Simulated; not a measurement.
# Ti3H2: competing structures

The calculation used DFT PBE, scalar-relativistic, plane waves, PAW. All cells share a 420 eV cutoff and Γ-centred k meshes spaced at most about 0.3 Å⁻¹ (about 0.25 or finer for metals, 2π included). No spin polarisation.

Formation energies are uncorrected and refer to the elements' standard structures at the same level (H₂ as a molecule).

These are static total energies at zero pressure. Larger cells and other orderings weren't all tried, so the list isn't exhaustive. The k mesh leaves some 4 meV/atom of noise in the energy of each metallic cell. With hydrogen, zero-point motion can shift formation energies by some tens of meV/atom.

Invented guesses were relaxed alike, and ends that match in structure were merged. ΔE counts from the first row. Coordination counts H atoms around Ti (those within 1.25 times the shortest such distance or 1.15 times the sum of covalent radii, 1.27 where that leaves under three; the shortest distance is added where it exceeds 1.18 times the sum of covalent radii; a slash parts the counts of unlike sites). The ends were matched against large subsets of the Crystallography Open Database and the Materials Project, so a missing match doesn't prove that a structure is unreported.

```
#                                        reached from              type and space group  atoms  Å³/atom       coordination  ΔE (meV/atom)  gap on mesh (eV)  in databases
1                 a cell proposed by chemical analogy                   P-3m1 (No. 164)      5     11.6             Ti 1/6              0              0.00      no match
2                     A-type sesquioxide type (P-3m1)                   P-3m1 (No. 164)      5     10.9             Ti 3/6              3              0.00      no match
3  a relaxed cell, shaken at random and relaxed again                       P-1 (No. 2)      5     11.0             Ti 2/6              9              0.00      no match
4                 a cell proposed by chemical analogy                  I4/mmm (No. 139)      5     11.5  Ti 4/8 from 3.6 Å             27              0.00      no match
5                 a cell proposed by chemical analogy  anti-tetradymite, R-3m (No. 166)      5     10.9             Ti 3/6             28              0.00      no match
6                 a cell proposed by chemical analogy                P6_3/mcm (No. 193)     10     11.0               Ti 4             51              0.00      no match
7                                  Mg3P2 type (Pn-3m)                   Pn-3m (No. 224)     10     12.3               Ti 4            554              0.00      no match
```

The first two are tied within the noise. The first: Space group P-3m1 (No. 164), trigonal, a = 2.985 Å, c = 7.512 Å. Around Ti on a site of symmetry 3m lie 1 H at 1.92 Å and 9 Ti at 2.82–2.99 Å; around Ti on a site of symmetry -3m lie 6 H at 1.87 Å; H has 4 Ti at 1.87–1.92 Å and 3 H at 2.24 Å. Its energy over the elements is −0.25 eV/atom. Whether it is stable depends on the other phases of the system, which aren't compared here. An observed structure of this formula, if there is one, may be missing.

```cif
data_structure
_symmetry_space_group_name_H-M 'P-3m1'
_symmetry_Int_Tables_number 164
_cell_length_a 2.9853
_cell_length_b 2.9853
_cell_length_c 7.5120
_cell_angle_alpha 90.000
_cell_angle_beta 90.000
_cell_angle_gamma 120.000
_cell_volume 57.98
loop_
_atom_site_label
_atom_site_type_symbol
_atom_site_symmetry_multiplicity
_atom_site_Wyckoff_symbol
_atom_site_fract_x
_atom_site_fract_y
_atom_site_fract_z
_atom_site_occupancy
Ti1 Ti 2 d 0.33333 0.66667 0.35104 1
Ti2 Ti 1 a 0.00000 0.00000 0.00000 1
H1 H 2 d 0.33333 0.66667 0.09531 1
```

The second: Space group P-3m1 (No. 164), trigonal, a = 2.938 Å, c = 7.262 Å. Around Ti on a site of symmetry -3m lie 6 H at 2.08 Å and 12 Ti at 2.94–3.00 Å; Ti on a site of symmetry 3m has 3 H at 2.12 Å and 12 Ti at 2.86–3.00 Å; H is surrounded by 6 Ti at 2.08–2.12 Å. Counting H atoms around Ti, the first has Ti 1/6 and the second has Ti 3/6. Cells relaxed within their symmetry can be saddle points.
